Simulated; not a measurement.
# NiCl2, rutile type: two electronic states of one cell

Aim: solve NiCl2, rutile type (a borrowed structure type, volume estimated) from each of its saved states, at one geometry and mesh, and see which is lowest and how they differ.

Computed, not measured: unnamed code, DFT, PBE, with U_eff = 4.06 eV on Ni d, plane waves, PAW.

**1. The cell**

The structure is tetragonal, space group P4_2/mnm (No. 136). Conventional cell: a = 5.559 Å, b = 5.559 Å, c = 3.654 Å, α = 90.00°, β = 90.00°, γ = 90.00°. Ni (site symmetry mmm) has 6 Cl at 2.39 Å as nearest neighbours. Around Cl (site symmetry m2m) lie 3 Ni at 2.39 Å.

Its coordinates follow in the input file.

The states: A, Ni1 up, Ni2 down (collinear spin); B, Ni1 up, Ni2 up (collinear spin). Each run reads its own saved solution as saved_state.

**2. State A: the run**

The input, input.yaml:

```yaml
crystal:
  lattice:
    - [5.55920365, 0.0, 0.0]
    - [0.0, 5.55920365, 0.0]
    - [0.0, 0.0, 3.65435184]
  atoms:
    - { symbol: Ni, position: [0.0, 0.0, 0.0], spin: 2.0 }
    - { symbol: Ni, position: [0.5, 0.5, 0.5], spin: -2.0 }
    - { symbol: Cl, position: [0.304, 0.304, 0.0] }
    - { symbol: Cl, position: [0.696, 0.696, 0.0] }
    - { symbol: Cl, position: [0.804, 0.196, 0.5] }
    - { symbol: Cl, position: [0.196, 0.804, 0.5] }
kpoints:
  mp_grid: { grid: [4, 4, 7], shift: [0, 0, 0] }
  band_path:
    path:
      - [0.0, 0.0, 0.0]
      - [0.0, 0.5, 0.0]
      - [0.5, 0.5, 0.0]
      - [0.0, 0.0, 0.0]
      - [0.0, 0.0, 0.5]
      - [0.0, 0.5, 0.5]
      - [0.5, 0.5, 0.5]
      - [0.0, 0.0, 0.5]
      - [0.0, 0.5, 0.0]
      - [0.0, 0.5, 0.5]
      - [0.5, 0.5, 0.0]
    npoints: 6
magnetization:
  spin_polarized: true
scf:
  occupations: { method: fermi_dirac, width: 0.0187 }
  lower_state_search: "off"
  max_iter: 200
hamiltonian:
  pseudopotentials: { kind: paw }
  xc: pbe
  hubbard:
    projectors: all-electron-ortho-atomic
    sites: [{ species: Ni, l: d, u_eff: 4.06 }]
basis:
  ecutwfc: 420
  fft_grid_basis: typed
output:
  forces: true
  stress: true
  eigenvalues: true
  bader: true
  populations: true
  elf: true
  write_potential: true
  volumetric_format: npy
  dos:
    e_range: [-12, 8]
    de: 0.05
    projected: { site_lists: { Cl: [Cl], Ni: [Ni] } }
checkpoint:
  read: saved_state
```

What it wrote:

```text
Warning: checkpoint.read: basis.xc_grid differs: saved 1, current 2 (points along each axis for each point of the dense box; where the key is left out runs that use forces, runs that use the stress, dielectric runs by a finite field, finite-displacement phonons, runs of phonons.displacement_patterns under a GGA or a meta-GGA, phonons by method: dfpt, dielectric runs by the response, runs on support functions, runs on PAW files under a meta-GGA or a hybrid on one, runs at kind: all_electron or under a hybrid on a GGA, runs under a text's formulas of a gradient, and runs on PAW files that evaluate rPW86 or Becke's exchange or LYP's correlation can take a finer level, which can go by the root key accuracy; a number is taken as typed: the saved number, typed, holds this deck to the state's level, where the deck is accepted there); the SCF iterates at this deck's level from the saved density; a trajectory continued from that state goes on on another energy surface; basis.xc_grid: 1, typed and accepted, keeps it on the saved one
Warning: RAYON_NUM_THREADS=1 ignored (pool sized by the plan → 1); use --threads N
Ni: projections on atomic orbitals take those of the free atom [Ne] 3s2 3p6 3d8 4s2, of charge +0.00 (hamiltonian.pseudopotentials.projection_atoms); the dataset's partial waves leave at most 1.6e-6 of an orbital's norm unspanned inside its sphere
Cl: projections on atomic orbitals take those of the free atom [Ne] 3s2 3p5, of charge +0.00 (hamiltonian.pseudopotentials.projection_atoms); the dataset's partial waves leave at most 2.1e-7 of an orbital's norm unspanned inside its sphere
Engine: dft, aarch64-unknown-linux-gnu
Pseudopotentials: kind: paw
Pseudopotential: Ni, paw, valence charge 18, recommended cutoff 420 eV (normal), Ni.paw
Pseudopotential: Cl, paw, valence charge 7, recommended cutoff 420 eV (normal), Cl.paw
Functional definition: PBE
  parameter kappa = 0.804
  parameter beta = 0.06672455060314922
  exchange = pbe_x(kappa = kappa, mu = beta*pi^2/3)
  correlation = pbe_c(beta = beta)
Crystal: 6 atoms, lattice volume = 112.937 Å³
Basis set: ecut = 420 eV, 2201 PW (Γ), exchange–correlation on 80×80×50 points (8 copies of the dense FFT grid, shifted against one another)
Bands: 41, of which v1, the nominal top of the filled ones, is band 32 counted from 1 (31 counted from 0)
Symmetry: 8 space group operations
Space group: Cmmm (ITA 65), of the structure as read, at distance tolerance 4.8e-5 Å
Magnetic group: BNS 136.498 (UNI 1158), of the structure as read, at distance tolerance 4.8e-5 Å
k-points: 28 of 112
Non-local potential: Ni, projectors of the file, l = 0: 3, l = 1: 2, l = 2: 3, l = 3: 1
Non-local potential: Cl, projectors of the file, l = 0: 2, l = 1: 2, l = 2: 2
PAW form: soft (Blöchl's): semilocal exchange-correlation on the pseudo side does not see the compensation charge
PAW one-centre angular grid: Ni, 590 points (default); XC on 64 Gauss nodes
PAW one-centre angular grid: Cl, 110 points (default); XC on 64 Gauss nodes
Initial density: read from a saved state, or passed on in memory by an earlier SCF of this step, an earlier step, the calling program or the single point that the run made first
Starting moments: Σ|m| = 4 μB on 2 of 6 sites; this step starts from the density that it was given
Initial wavefunctions: pseudopotential atomic-orbital guess
Functional: x = pbe(κ = 0.804, μ = 0.2195149727645171), c = pbe(β = 0.06672455060314922)
iter 1 solved again at ethr=8.85e-5 eV; its pass at ethr=3.10e-3 eV (dr2=5.67e-2 eV) is discarded
SCF iter   1: F=—  HF=-15997.435855 eV  |F-HF|=—  |Δ(HF+E_count)|=         —  Δρ=2.00e-2 (↑2.00e-2 ↓1.99e-2)  dr2=5.59e-2  dr2_m=2.03e-1  M=0.000 μB ∫|m|=3.650 μB  β_m=1.00  ethr=8.85e-5  ⟨swp⟩=2.6  Hψ=11957  notcnv=0
preconditioner: auto → Resta (q_TF=auto, 2.482 Å⁻¹)  ε∞=5.3  [insulator: Δε(μ)=2.020 eV  Ē_g=11.708 eV  σ=0.019 eV  W_gap=1.00  n_scr=30 (ndim 8)  ℏωp=24.2 eV  f_vac=0.056  D(μ)=0.00/eV (n_scr^D=0)  ε∞_Penn≈5.3]
spin=Collinear: Resta preconditioning applied to the charge; magnetization (m = ρ↑ − ρ↓) channel mixes plain (no charge-response kernel on spin).
SCF iter   2: F=—  HF=-15998.604878 eV  |F-HF|=—  |Δ(HF+E_count)|=    1.17e0  Δρ=9.99e-3 (↑9.99e-3 ↓9.99e-3)  dr2=2.54e-2  dr2_m=5.43e-4  M=0.000 μB ∫|m|=3.637 μB  β_m=0.30  ethr=8.73e-5  ⟨swp⟩=4.2  Hψ=5203  notcnv=0
SCF iter   3: F=—  HF=-15998.930662 eV  |F-HF|=—  |Δ(HF+E_count)|=   3.26e-1  Δρ=2.75e-3 (↑2.74e-3 ↓2.75e-3)  dr2=2.21e-3  dr2_m=2.70e-4  M=0.000 μB ∫|m|=3.630 μB  β_m=0.30  ethr=3.97e-5  ⟨swp⟩=3.1  Hψ=4465  notcnv=0  defer=21
SCF iter   4: F=—  HF=-15998.974634 eV  |F-HF|=—  |Δ(HF+E_count)|=   4.40e-2  Δρ=5.35e-4 (↑5.35e-4 ↓5.23e-4)  dr2=2.38e-4  dr2_m=1.79e-4  M=0.000 μB ∫|m|=3.629 μB  β_m=0.30  ethr=3.45e-6  ⟨swp⟩=2.0  Hψ=4108  notcnv=0  defer=31
SCF iter   5: F=—  HF=-15998.975736 eV  |F-HF|=—  |Δ(HF+E_count)|=   1.10e-3  Δρ=3.20e-4 (↑3.15e-4 ↓3.20e-4)  dr2=3.05e-5  dr2_m=8.70e-5  M=0.000 μB ∫|m|=3.630 μB  β_m=1.00  ethr=3.71e-7  ⟨swp⟩=2.0  Hψ=3486  notcnv=0  defer=31
SCF iter   6: F=—  HF=-15998.976299 eV  |F-HF|=—  |Δ(HF+E_count)|=   5.63e-4  Δρ=7.15e-5 (↑6.77e-5 ↓7.15e-5)  dr2=9.43e-6  dr2_m=6.69e-7  M=0.000 μB ∫|m|=3.631 μB  β_m=1.00  ethr=4.76e-8  ⟨swp⟩=2.0  Hψ=4061  notcnv=0  defer=31
SCF iter   7: F=—  HF=-15998.976320 eV  |F-HF|=—  |Δ(HF+E_count)|=   2.13e-5  Δρ=2.89e-5 (↑2.89e-5 ↓2.89e-5)  dr2=3.27e-6  dr2_m=2.22e-7  M=0.000 μB ∫|m|=3.631 μB  β_m=0.30  ethr=1.47e-8  ⟨swp⟩=2.1  Hψ=3591  notcnv=0  defer=31
SCF iter   8: F=—  HF=-15998.976324 eV  |F-HF|=—  |Δ(HF+E_count)|=   3.58e-6  Δρ=2.59e-5 (↑2.59e-5 ↓2.59e-5)  dr2=2.26e-6  dr2_m=9.05e-8  M=0.000 μB ∫|m|=3.631 μB  β_m=0.30  ethr=5.10e-9  ⟨swp⟩=2.0  Hψ=3920  notcnv=0  defer=31
Mixer restart at iter 8: flushing history
spin-set hold released at iteration 8 (site moments contracting): the magnetisation degrees of freedom join the quasi-Newton model from the next iteration; the mixer history was flushed
SCF iter   9: F=—  HF=-15998.976326 eV  |F-HF|=—  |Δ(HF+E_count)|=   1.89e-6  Δρ=2.14e-5 (↑2.14e-5 ↓2.14e-5)  dr2=1.23e-6  dr2_m=3.02e-7  M=0.000 μB ∫|m|=3.630 μB  β_m=0.65  ethr=3.53e-9  ⟨swp⟩=1.9  Hψ=3454  notcnv=0  defer=31
SCF iter  10: F=—  HF=-15998.976328 eV  |F-HF|=—  |Δ(HF+E_count)|=   2.43e-6  Δρ=1.94e-5 (↑1.94e-5 ↓1.93e-5)  dr2=7.34e-7  dr2_m=2.86e-7  M=0.000 μB ∫|m|=3.630 μB  β_m=0.82  ethr=1.92e-9  ⟨swp⟩=2.1  Hψ=3395  notcnv=0  defer=31
SCF iter  11: F=—  HF=-15998.976329 eV  |F-HF|=—  |Δ(HF+E_count)|=   9.51e-7  Δρ=1.14e-5 (↑1.04e-5 ↓1.14e-5)  dr2=3.59e-7  dr2_m=1.13e-8  M=0.000 μB ∫|m|=3.630 μB  β_m=0.78  ethr=1.15e-9  ⟨swp⟩=2.0  Hψ=3905  notcnv=0  defer=31
SCF iter  12: F=-15998.976329 eV  HF=-15998.976329 eV  |F-HF|=8.82e-9  |Δ(HF+E_count)|=   5.52e-8  Δρ=5.14e-6 (↑3.85e-6 ↓5.14e-6)  dr2=4.36e-8  dr2_m=6.77e-9  M=0.000 μB ∫|m|=3.630 μB  ethr=1.56e-10  ⟨swp⟩=6.5  Hψ=14770  notcnv=0
the search or the solves at the SCF's close seem to have found levels that the self-consistency loop had missed (the run counts 2). By its estimate they hold under 1e-12 electrons; where the run keeps them, the occupations were computed again with them
SCF 1 converged in 12 iterations: F = -15998.976329 eV  dr2 = 4.36e-8
NSCF: frozen V_eff on 61 k-points
SCF converged after 12 iterations
Magnetization: 0.0000 μB (32.0000 up, 32.0000 down)
Absolute magnetization: 3.6291 μB (∫|ρ↑−ρ↓|, with the PAW one-centre terms)
Spin contamination: 1.9149 ħ² per cell (⟨S²⟩ above its minimum at these occupations)
Per-site moments (μB) at R_I (Å): [(1.580744047503506, 0.9858824102071311), (-1.5807376078336732, 0.9858824102071312), (-0.04150473139459646, 0.9858824102071311), (-0.04150473139459645, 0.9858824102071312), (0.04150210814733771, 0.9858824102071312), (0.04150210814733771, 0.9858824102071312)]
Free energy (F): -15998.976329 eV
Harris-Foulkes:  -15998.976329 eV  (|F-HF|=8.82e-9)
Internal energy: -15998.976329 eV  (E = F + TS)
E sigma→0 (E₀):  -15998.976329 eV
Fermi energy:    6.496404 eV
--- Per-component energies (eV) ---
  E_band       = -1045.079199
  E_kinetic    = 1197.108494
  E_local      = -11203.134193  (includes V_loc(G=0)·N_el)
  E_nonlocal   = 1397.109792
  E_hartree    = 4669.260707
  E_xc         = -592.793203
  E_vxc        = -699.787188  (∫ρ·V_xc dr)
  E_hubbard    = 1.527885  (on-site DFT+U / exact-exchange correction)
  E_vhub       = -30.997143  (the Hubbard potential's part of the band-sum identity)
  E_paw        = -5901.535565  (= ΣΔE_a)
  E_vpaw       = -1043.917098  (= ΣTr[D̂ρ^β])
  E_aug_tail   = 0.001383  (compensation charges beyond the density's cutoff)
  E_ewald      = -5566.521630
  E_smearing   = -0.000000  (= −TS)
  E_closure    = 0.000000  (closes the sum)
  Σ components = -15998.976329   (vs F -15998.976329, Δ=0.00e0)
--- Forces (eV/Å), atoms counted from 1 ---
  atom   1  Ni    -0.00000000    -0.00000000     0.00000000
  atom   2  Ni     0.00000000     0.00000000     0.00000000
  atom   3  Cl    -0.02726303    -0.02726303     0.00000000
  atom   4  Cl     0.02726303     0.02726303     0.00000000
  atom   5  Cl    -0.02725992     0.02725992     0.00000000
  atom   6  Cl     0.02725992    -0.02725992     0.00000000
  max |Σ_I F_I| component: 1.39e-17 eV/Å
--- Stress (GPa, compression-positive) ---
        4.363040       0.000012       0.000000
        0.000012       4.363040       0.000000
        0.000000       0.000000       1.787291
  P = ⅓ Tr σ = 3.5045 GPa (35.045 kbar)
--- Band table (eV; the first three rows and the last of 56) ---
  k-point 0 ↑: bands = ["-98.4955", "-96.4836", "-58.9326", "-58.8580", "-58.8042", "-56.9396", "-56.8985", "-56.8667", "-9.5223", "-8.2782", "-8.2195", "-8.1891", "-0.5201", "0.0031", "0.1982", "1.0210", "1.6485", "1.7748", "2.2673", "2.4923", "2.5518", "2.5539", "2.5681", "2.8063", "3.3968", "3.9277", "4.3419", "4.4999", "5.1653", "5.1751", "5.3834", "5.5269", "7.9145", "8.1879", "10.1630", "12.0263", "12.4161", "12.4925", "13.6647", "13.6891", "16.8471"]
  k-point 1 ↑: bands = ["-98.4955", "-96.4836", "-58.9328", "-58.8579", "-58.8042", "-56.9398", "-56.8984", "-56.8667", "-9.4199", "-8.2690", "-8.1974", "-8.1906", "-0.3989", "0.0513", "0.2357", "1.1143", "1.5183", "1.6265", "2.2841", "2.2986", "2.3697", "2.6953", "2.8105", "2.8382", "3.3084", "3.9298", "3.9340", "4.2924", "4.7940", "5.0473", "5.3175", "5.3559", "7.8485", "8.0066", "10.7076", "12.5675", "13.0975", "13.1776", "13.2817", "14.6939", "16.5072"]
  k-point 2 ↑: bands = ["-98.4955", "-96.4836", "-58.9331", "-58.8579", "-58.8041", "-56.9402", "-56.8984", "-56.8667", "-9.1425", "-8.2608", "-8.2478", "-8.1245", "-0.1390", "0.2223", "0.3365", "1.2944", "1.3475", "1.3484", "2.0661", "2.0892", "2.3246", "2.6361", "2.9027", "3.0719", "3.0949", "3.1446", "3.9690", "4.0390", "4.2030", "4.7826", "4.9223", "5.1728", "7.6989", "7.8395", "11.3105", "13.2565", "13.7557", "14.7943", "14.8870", "15.5576", "15.7437"]
  k-point 27 ↓: bands = ["-98.4956", "-96.4835", "-58.9335", "-58.8580", "-58.8042", "-56.9405", "-56.8983", "-56.8665", "-8.5482", "-8.5242", "-8.2982", "-8.1392", "-0.0262", "0.2872", "0.4511", "0.4636", "0.8242", "1.2134", "1.6994", "1.8684", "2.5491", "2.6302", "2.6321", "3.1545", "3.1915", "3.2279", "4.3151", "4.6113", "4.7582", "4.8062", "4.8470", "5.0204", "7.8367", "7.8413", "11.0509", "11.2757", "13.7889", "13.8025", "14.8067", "14.8458", "16.1192"]
Occupation matrices written to <dir>
--- Löwdin populations: 6 sites ---
  site symbol       q [e]    m [muB]
     0     Ni     16.9534     1.5455
     1     Ni     16.9534    -1.5455
     2     Cl      7.4468    -0.0645
     3     Cl      7.4468    -0.0645
     4     Cl      7.4468     0.0645
     5     Cl      7.4468     0.0645
  spilling = 0.004782 (of n_electrons = 64.000000)
--- Bader charges: 6 sites ---
  site symbol  charge [e]  shift [e]    m [muB]
     0     Ni      1.0733     0.0007     1.5797
     1     Ni      1.0733     0.0007    -1.5797
     2     Cl     -0.5366     0.0003    -0.0510
     3     Cl     -0.5366     0.0003    -0.0510
     4     Cl     -0.5366     0.0003     0.0510
     5     Cl     -0.5366     0.0003     0.0510
  estimated error of the sums over rays = 5.0e-4 e
```

Wall time 70 s (1 thread of an Arm CPU, shared host); peak memory 0.7 GiB.

**3. What state A looks like**

States per cell by energy window, from dos.tsv and pdos.tsv (tetrahedra; eV from the Fermi level):

| from | to | total | up | down | Cl p | Ni d |
| --- | --- | --- | --- | --- | --- | --- |
| -7.0 | -6.0 | 4.62 | 2.31 | 2.31 | 1.51 | 2.87 |
| -6.0 | -5.0 | 5.53 | 2.77 | 2.77 | 2.53 | 2.67 |
| -5.0 | -4.0 | 8.55 | 4.28 | 4.28 | 2.43 | 5.84 |
| -4.0 | -3.0 | 8.11 | 4.05 | 4.05 | 4.71 | 3.17 |
| -3.0 | -2.0 | 5.32 | 2.66 | 2.66 | 3.93 | 1.26 |
| -2.0 | -1.0 | 7.88 | 3.93 | 3.93 | 6.90 | 0.88 |
| -1.0 | 0.0 | 0.00 | 0.00 | 0.00 | 0.00 | 0.00 |
| 0.0 | 1.0 | 0.00 | 0.00 | 0.00 | 0.00 | 0.00 |
| 1.0 | 2.0 | 4.00 | 2.00 | 2.00 | 0.80 | 3.06 |
| 2.0 | 3.0 | 0.00 | 0.00 | 0.00 | 0.00 | 0.00 |
| 3.0 | 4.0 | 0.00 | 0.00 | 0.00 | 0.00 | 0.00 |
| 4.0 | 5.0 | 0.42 | 0.21 | 0.21 | 0.06 | 0.00 |

On the mesh the valence top lies at -0.97 eV and the conduction bottom at 0.97 eV on this scale.

Gathered by element (positive charge: electrons given up): Löwdin charges also hold the electrons that the projection spills.

| element | atoms | Bader charge (e) | Bader volume (Å³) | Löwdin charge (e) | Bader moment, size (μB) |
| --- | --- | --- | --- | --- | --- |
| Ni | 2 | +1.07 | 10.5 | +1.05 | 1.58 |
| Cl | 4 | -0.54 | 23.0 | -0.45 | 0.05 |

The Löwdin projection spills 0.5 % of the electrons and depends on the orbitals chosen; where it disagrees with Bader's partition, neither is an observable.

Occupation eigenvalues of the Hubbard shells:

| atom | shell | spin | eigenvalues |
| --- | --- | --- | --- |
| Ni1 | d | up | 0.99 0.99 0.99 1.00 1.00 |
| Ni1 | d | down | 0.21 0.22 0.99 0.99 1.00 |
| Ni2 | d | up | 0.21 0.22 0.99 0.99 1.00 |
| Ni2 | d | down | 0.99 0.99 0.99 1.00 1.00 |

The main site moments: Ni1 up, Ni2 down.

(Part 1 of 2 ends here.)
